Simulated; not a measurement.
Te2Os:

```xyz
3
Lattice="0.0000 3.3555 3.3555 3.3555 0.0000 3.3555 3.3555 3.3555 0.0000" Properties=species:S:1:pos:R:3 pbc="T T T"
Os    0.0000    0.0000    0.0000
Te    1.6777    1.6777    1.6777
Te    5.0332    5.0332    5.0332
```

The cell comes from a database or a generator and needn't be the stable form of this composition.

Base run:

| Property | Result |
| --- | --- |
| Program | unnamed code |
| Functional | PBE |
| Potentials or basis | built-in PAW |
| Cutoff | 420 eV (not typed: the program's choice for these potentials) |
| k mesh | 7 × 7 × 7 |
| Occupations | fermi-dirac, width 0.05 eV |
| Spin | no spin polarisation |

Its results: band gap on the k mesh none (metal or under the smearing width); pressure -7.7 GPa.

Task: The run is repeated on the same cell with these changes: functional from PBE to r2SCAN; cutoff from 420 eV (not typed: the program's choice for these potentials) to 500 eV (not typed: the program's choice for these potentials). What comes out?

Result: Band gap on the k mesh none (metal or under the smearing width); pressure -9.1 GPa.

Caveats: spin-orbit coupling is left out, which moves the levels of the heavy elements; the PAW data sets come from PBE, with cores solved anew for the run's functional, which leaves a small shift of forces and pressure (some runs).

Wall time of the runs with 3 atoms in the input: PBE band structure, 7.5 s; r2SCAN band structure, 9.6 s. They ran on 2 threads of Arm Neoverse V1. Launch command: `dft run input.yaml --threads 2 --pin off --max-ram 5632MiB --backend cpu --events-out ev --progress --plain --runs-dir out`. Each time covers all that its run computed. The hosts were shared, so the times are rough. The program was a development build.
